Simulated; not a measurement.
## PaTe, relaxed from a WC-type start to space group Amm2 (read at 0.02 Å)

Computed with an electronic-structure code (plane waves, PAW, 420 eV cutoff): PBE+U (U_eff = 3 eV on Pa 5f), scalar-relativistic, collinear spin, 10×10×8 k-mesh, Gaussian smearing of 0.05 eV. The datasets are the program's generated set soft_2.

```xyz
2
Lattice="3.9815 0.0117 0.0001 -1.9806 3.4557 -0.0001 0.0002 0.0000 4.4215" Properties=species:S:1:pos:R:3 pbc="T T T"
Pa    0.0044   -0.0023    0.0011
Te    1.9926    1.1611    2.2119
```

This is a trial structure: such lanthanide and actinide compounds mostly take the rock-salt structure.

Magnetic state: ferromagnetic, site spin moments Pa 0.97 μB.

At this volume the pressure is -0.13 GPa; it isn't quite the equilibrium of this level of theory.

Path: Γ–Z–D–B–Γ–A–E–Z–C2–Y2–Γ, with Γ = (0.000, 0.000, 0.000), Z = (0.000, 0.000, -0.500), D = (0.000, -0.500, -0.500), B = (0.000, -0.500, 0.000), A = (0.500, -0.500, 0.000), E = (0.500, -0.500, -0.500), C2 = (0.500, 0.000, -0.500), Y2 = (0.500, 0.000, 0.000) in reciprocal vectors of the calculation's cell.

Problem. Is it a metal or an insulator, and if it has a gap, where are the band edges on this path?

Solution. A metal: bands cross the Fermi level.

Levels between -5 and 2 eV from the Fermi level at the path's named points:
| point | spin | below E_F (eV) | above E_F (eV) |
| --- | --- | --- | --- |
| Γ | up | -2.78 -2.74 -2.57 -2.37 -1.77 | 0.25 0.68 0.71 0.91 1.14 1.61 |
| Γ | down | -2.70 -2.40 -2.33 -2.28 | 0.48 1.11 1.11 1.18 1.35 1.84 |
| Z | up | -2.26 -2.21 -2.02 | 0.08 0.24 0.30 0.69 0.95 0.97 1.00 1.10 1.24 |
| Z | down | -2.19 -2.18 | 0.33 0.45 0.57 0.93 1.23 1.31 1.40 1.50 1.68 |
| D | up | -4.63 -4.59 -3.44 -2.29 -0.30 | 0.55 0.71 0.86 1.13 1.30 1.32 |
| D | down | -4.55 -4.52 -3.41 -0.11 | 0.79 1.18 1.32 1.51 1.58 1.61 |
| B | up | -4.19 -2.95 -1.94 -1.39 | 0.60 0.66 0.99 1.22 1.25 1.42 1.49 |
| B | down | -4.12 -2.18 -1.64 | 0.93 1.14 1.23 1.26 1.59 1.69 1.74 |
| A | up | -4.16 -2.91 -1.84 -1.69 | 0.54 0.60 1.03 1.30 1.32 1.44 1.48 |
| A | down | -4.16 -2.26 -1.80 | 0.88 0.97 1.34 1.54 1.59 1.63 1.82 |
| E | up | -4.62 -4.59 -3.52 -2.32 -0.22 | 0.59 0.64 0.93 1.12 1.27 1.35 |
| E | down | -4.58 -4.57 -3.43 -0.14 | 0.85 1.14 1.30 1.50 1.55 1.65 |
| C2 | up | -4.63 -4.59 -3.44 -2.29 -0.30 | 0.55 0.71 0.86 1.13 1.30 1.32 |
| C2 | down | -4.55 -4.52 -3.42 -0.10 | 0.79 1.18 1.32 1.51 1.58 1.61 |
| Y2 | up | -4.19 -2.95 -1.94 -1.39 | 0.60 0.66 0.99 1.23 1.25 1.42 1.49 |
| Y2 | down | -4.12 -2.19 -1.64 | 0.93 1.14 1.23 1.26 1.59 1.69 1.74 |

With a Hubbard U or exact exchange the result depends on the state in which the open shell ends, and a lower one can't be excluded. No spin–orbit coupling, a notable omission for heavy elements. Site moments are of spin, integrated over atomic spheres. Outside insulating oxides and halides a U of this size tends to overlocalise the f electrons and swell the cell by several per cent or more; the magnetism that it makes in a metal isn't a prediction either. Only parallel moments were tried, so the real magnetic order may be another.

Run time: the run behind this (2 atoms in its input, 2 SCF iterations) took 33 s on 2 threads (processor not recorded). The program was a development build.
